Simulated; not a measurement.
Theory: DFT PBE, scalar-relativistic, plane waves, PAW. Settings: cutoff 420 eV, Γ-centred meshes spaced at most about 0.3 Å⁻¹, and about 0.25 Å⁻¹ or finer for metals (2π included), Gaussian smearing. No spin polarisation in the final relaxations.

All energies are static (0 K, no zero-point motion). All come from trial cells, and lower structures may exist.

Question: Order these relaxed structures of Ti3Br by energy, lowest first, with the energy over the lowest of them.
A.

```
Ti Br
1.0
     4.08409    0.00000    0.00000
     0.00000    4.08409    0.00000
     0.00000    0.00000    4.08409
Ti Br
3 1
Direct
  0.00000 0.50000 0.50000
  0.50000 0.00000 0.50000
  0.50000 0.50000 0.00000
  0.00000 0.00000 0.00000
```

B.

```
Ti Br
1.0
     3.08650    0.00000    0.00000
     0.00000    3.08650    0.00000
     0.00000    0.00000    7.89303
Ti Br
3 1
Direct
  0.00000 0.00000 0.76799
  0.00000 0.00000 0.23201
  0.50000 0.50000 0.00000
  0.50000 0.50000 0.50000
```

C.

```
Ti Br
1.0
     5.13508    0.00000    0.00000
     0.00000    5.13508    0.00000
     0.00000    0.00000    5.13508
Ti Br
6 2
Direct
  0.25000 0.00000 0.50000
  0.50000 0.75000 0.00000
  0.75000 0.00000 0.50000
  0.50000 0.25000 0.00000
  0.00000 0.50000 0.75000
  0.00000 0.50000 0.25000
  0.00000 0.00000 0.00000
  0.50000 0.50000 0.50000
```

D.

```
Ti Br
1.0
     4.27303    2.46704    1.07983
    -4.27303    2.46704    1.07983
     0.00000   -4.93407    1.07983
Ti Br
3 1
Direct
  0.36433 0.36433 0.77851
  0.36433 0.77851 0.36433
  0.77851 0.36433 0.36433
  0.99203 0.99203 0.99203
```

Answer: D (0 meV/atom), B (12 meV/atom), C (208 meV/atom), A (331 meV/atom). Forms: D R3m; B P4/mmm; C Pm-3n; A Pm-3m. Counting Ti atoms around Br (those within 1.25 times the shortest such distance or 1.15 times the sum of covalent radii; a plus sign parts nearer from farther groups): D has Br 6+3; B has Br 8; C has Br 12; A has Br 12.

The k mesh leaves some 4 meV/atom of noise in the energy of each metallic cell. In R3m, P4/mmm, Pm-3m an odd number of electrons in the primitive cell allows no gap without spin; a larger cell or a magnetic state could open one. Cells relaxed within their symmetry can be saddle points. Some types were kept out of the candidates beforehand, so the set may lack a known form.

Timing: 4 of the runs behind this (PBE cell relaxation; inputs of 4 to 8 atoms) took 5 to 89 s of wall time each, on one thread of AMD EPYC 9R45 (Zen 5). Launch command: `dft run input.yaml --threads 1 --pin off --max-ram 2560MiB --backend cpu --events-out ev --progress --plain --runs-dir out`. The hosts were shared with other jobs. The program was a development build.
